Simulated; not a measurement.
## Ca₂TaO₄: a first pass over candidate cells

All numbers below come from DFT PBE, scalar-relativistic, plane waves, PAW. The screen uses 420 eV, coarse Γ-centred meshes (up to 0.6 Å⁻¹ on the start cell), Gaussian smearing of 0.15 eV, tolerances of 0.08 eV/Å and 0.8 GPa and 16 steps at most, with the symmetry of each start kept. No spin polarisation. Energies are free energies per atom, good to about 0.1 eV/atom between metallic cells, end volumes are rough, and groups of ends are read at 0.1 Å.

The candidates are structure types from databases with the species swapped, cells proposed by chemical analogy and random cells on Wyckoff sites, with guessed sizes.

| # | made from | sites | V start (Å³/atom) |
| --- | --- | --- | --- |
| 1 | proposed by analogy (Pbam) | Ca 4h; Ta 2a; O 4g, 4h | 13.8 |
| 2 | Ta2AgS4 cell (P-3m1) | Ca 2c; Ta 1b; O 2d, 2d | 13.5 |
| 3 | random sites (P4mm) | Ca 1a, 1b; Ta 1a; O 4f | 17.3 |
| 4 | random sites (P6/mmm) | Ca 2e; Ta 1a; O 3g, 1b | 14.8 |
| 5 | proposed by analogy (Fd-3m) | Ca 16d; Ta 8a; O 32e | 13.8 |
| 6 | Eu2ZrO4 cell (I4/mmm) | Ca 4e; Ta 2a; O 4e, 4c | 13.9 |
| 7 | proposed by analogy (I4/mmm) | Ca 4e; Ta 2a; O 4c, 4e | 13.8 |
| 8 | random sites (P6/mmm) | Ca 2d; Ta 1a; O 4h | 14.0 |
| 9 | random sites (P6/mmm) | Ca 2c; Ta 1b; O 2e, 2d | 17.9 |
| 10 | random sites (P-62m) | Ca 2d; Ta 1a; O 3f, 1b | 14.3 |
| 11 | random sites (P6/mmm) | Ca 2c; Ta 1a; O 4h | 16.1 |
| 12 | random sites (C2/m) | Ca 2a, 2d; Ta 2b; O 4f, 4i | 16.4 |
| 13 | proposed by analogy (Cmce) | Ca 8f; Ta 4a; O 8e, 8f | 13.8 |
| 14 | proposed by analogy (Imma) | Ca 4e, 4c; Ta 4b; O 8i, 8h | 13.8 |
| 15 | random sites (R-3m) | Ca 6c; Ta 3b; O 9d, 3a | 17.0 |
| 16 | LiCr2S4 cell (P2/m) | Ca 1f, 1g; Ta 1d; O 2m, 2n | 13.6 |
| 17 | ZrV2Ga4 cell (I4/mmm) | Ca 4d; Ta 2a; O 8h | 13.0 |
| 18 | random sites (P6/mmm) | Ca 2e; Ta 1b; O 4h | 17.6 |
| 19 | random sites (P4/mmm) | Ca 2f; Ta 1d; O 4i | 17.9 |
| 20 | random sites (F-43m) | Ca 4b, 4d; Ta 4a; O 16e | 16.0 |
| 21 | random sites (P6mm) | Ca 2b; Ta 1a; O 3c, 1a | 16.6 |
| 22 | random sites (P4mm) | Ca 2c; Ta 1a; O 2c, 1b, 1a | 17.3 |
| 23 | NaFe2O4 cell (P-1) | Ca 1e, 1a; Ta 1g; O 2i, 2i | 16.0 |
| 24 | random sites (P-6m2) | Ca 1c, 1f; Ta 1a; O 2h, 1d, 1b | 15.9 |

Problem. What does the screen give?

Solution. The lowest end has space group Pbam (No. 55) and 13.0 Å³/atom; only candidate 1 reaches it. The lowest start before relaxing, candidate 1, is that one. 4 other ends lie within 0.1 eV/atom of it, so the top isn't resolved yet.

```
 #  E start (eV/atom)  E end (eV/atom)  end group  V end (Å³/atom)       finished  same end as
 1               0.02             0.00       Pbam             13.0            yes            -
14               0.23             0.01       Imma             14.3            yes            -
13               0.06             0.01       Cmce             13.6            yes            -
 6               0.06             0.06     I4/mmm             13.8            yes            -
 7               0.08             0.06     I4/mmm             13.8            yes            6
 5               0.14             0.10      Fd-3m             14.8            yes            -
16               0.87             0.18       P2/m             16.7  stopped early            -
23               1.41             0.19       P2/m             14.5            yes            -
10               1.59             0.30      P-62m             14.2            yes            -
17               2.00             0.39     I4/mmm             15.3            yes            -
22               3.09             0.59     P4/mmm             13.0            yes            -
12               2.96             0.71       C2/m             12.8  stopped early            -
 2               1.63             0.72      P-3m1             20.2            yes            -
21               4.22             1.27       P6mm             15.0  stopped early            -
15               3.36             1.35       R-3m             14.3  stopped early            -
 9               3.43             1.45     P6/mmm             12.4            yes            -
19               2.72             1.58     P4/mmm             13.3            yes            -
18               2.95             1.82     P6/mmm             14.5            yes            -
 8               3.23             2.80     P6/mmm             12.9            yes            -
 3               4.59             2.94       P4mm             23.8            yes            -
11               4.34             3.18     P6/mmm             22.7            yes            -
24               3.60             3.42      P-6m2             18.8            yes            -
20               4.84             3.43      F-43m             16.8            yes            -
 4               4.83             3.79     P6/mmm             21.7            yes            -
```

Energies count from the lowest end; groups are read at 0.1 Å. Cells stopped early, at the step cap or the time limit, are upper bounds. Ends are matched loosely, so a merged end can be a slightly distorted copy, and ends listed apart can be strained forms of one structure.

Spin–orbit coupling, which can matter for Ta, is left out. The runs shown took about 20 CPU minutes on Intel(R) Xeon(R) Processor @ 2.70GHz, a shared host. Some types were kept out of the candidates beforehand, so the set may lack a known form.
